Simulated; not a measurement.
**TlRuO$_{3}$: input and output**

The input, for the program (plane waves, PAW):

```yaml
crystal:
  lattice:
    - [3.88386951, 0.0, 0.0]
    - [0.0, 3.88386951, 0.0]
    - [0.0, 0.0, 3.88386951]
  atoms:
    - { symbol: Ru, position: [0.99961728, 0.004037812, 0.013558499] }
    - { symbol: O, position: [0.487237455, 0.980451681, 0.994186155] }
    - { symbol: O, position: [0.003968103, 0.521917584, 0.001104353] }
    - { symbol: O, position: [0.972365287, 0.991920697, 0.490381682] }
    - { symbol: Tl, position: [0.504872084, 0.524118014, 0.521591686] }
kpoints:
  mp_grid: { grid: [5, 5, 5], shift: [0.5, 0.5, 0.5] }
magnetization:
  noncollinear: true
  spin_orbit: true
scf:
  occupations: { method: fermi_dirac, width: 0.0837 }
  lower_state_search: "off"
  max_iter: 200
hamiltonian:
  pseudopotentials: { kind: paw_fr }
  xc: pbesol
  hubbard:
    projectors: all-electron-ortho-atomic
    sites: [{ species: Ru, l: d, u_eff: 3.25 }]
basis:
  ecutwfc: 420
  fft_grid_basis: typed
output:
  forces: true
  stress: true
  eigenvalues: true
  populations: true
  elf: true
  write_potential: true
  volumetric_format: npy
  dos:
    e_range: [-12, 8]
    de: 0.05
    projected: { site_lists: { O: [O], Ru: [Ru], Tl: [Tl] } }
    method: { smearing: { sigma: 0.1, scheme: gaussian } }
checkpoint:
  read: saved_state
```

The saved state is an earlier solution for the same cell, perhaps on another mesh. The state carries no moments; the state need not be the lowest.

Output (shortened):

```
Magnetization: |M| = 0.0000 μB,  M = (+0.0000, +0.0000, +0.0000) μB
Absolute magnetization: 0.0000 μB (∫|m|)
  site 0: m = (+0.0000, +0.0000, +0.0000) μB, |m| = 0.0000 μB  (R = 0.77 Å)
  site 1: m = (+0.0000, +0.0000, +0.0000) μB, |m| = 0.0000 μB  (R = 0.78 Å)
  site 2: m = (+0.0000, +0.0000, +0.0000) μB, |m| = 0.0000 μB  (R = 0.77 Å)
  site 3: m = (+0.0000, +0.0000, +0.0000) μB, |m| = 0.0000 μB  (R = 0.77 Å)
  site 4: m = (+0.0000, +0.0000, +0.0000) μB, |m| = 0.0000 μB  (R = 1.05 Å)
Free energy (F): -18824.0740 eV
Harris-Foulkes:  -18824.0740 eV  (|F-HF|=1.17e-8)
Internal energy: -18824.0146 eV  (E = F + TS)
E sigma→0 (E₀):  -18824.0443 eV
Entropy (-TS):   -0.0593 eV (-11.865 meV/atom)
Fermi energy:    12.7909 eV
--- Forces (eV/Å), atoms counted from 1 ---
  atom   1  Ru    -0.7509     0.9181    -1.4370
  atom   2  O      0.6803     0.4665     0.1353
  atom   3  O     -0.2242    -1.4441    -0.0162
  atom   4  O      0.3333     0.2533     1.3790
  atom   5  Tl    -0.0386    -0.1937    -0.0611
--- Stress (GPa, compression-positive) ---
        6.1130       0.2769      -0.4606
        0.2769       6.2273       0.2621
       -0.4606       0.2621       7.5027
  P = ⅓ Tr σ = 6.6143 GPa (66.143 kbar)
```

Origin: a known structure type with other elements, at an estimated volume, so it need not be a known compound. Caveats: started without moments under time reversal, so no moment could form; the k mesh is coarse if the cell is a metal; atoms or cell far from equilibrium.

The run behind this (5 atoms in its input) needed 23 s on 2 threads (processor not recorded). The program was a development build.
